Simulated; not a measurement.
# Tl, dhcp: geometry optimisation

Level of theory: DFT, revPBE, plane waves (420 eV) with PAW, scalar-relativistic. The PAW files were generated under PBE, with cores re-solved for the functional.

k-point mesh 11×11×3, Fermi-Dirac smearing 0.1 eV, no spin polarisation. Cell and atoms relax.

Starting structure:

```yaml
crystal:
  lattice:
    - [3.40996, 0.00000, 0.00000]
    - [-1.70498, 2.95311, 0.00000]
    - [0.00000, 0.00000, 11.13693]
  atoms:
    - { symbol: Tl, position: [0.00000, 0.00000, 0.00000] }
    - { symbol: Tl, position: [0.00000, 0.00000, 0.50000] }
    - { symbol: Tl, position: [0.33333, 0.66667, 0.25000] }
    - { symbol: Tl, position: [0.66667, 0.33333, 0.75000] }
```

Problem. What cell does the relaxation end in?

Solution. P6_3/mmc with a = 3.615 Å, c = 11.603 Å (c/a = 3.209); 32.84 Å³ per atom against 28.04 at the start (17.1 %).

Problem. How much energy does the relaxation gain?

Solution. 66.6 meV per atom.

Time and hardware: the revPBE relaxation behind this (4 atoms in its input) took 24 s of wall time on 2 threads (processor not recorded). The program was a development build.
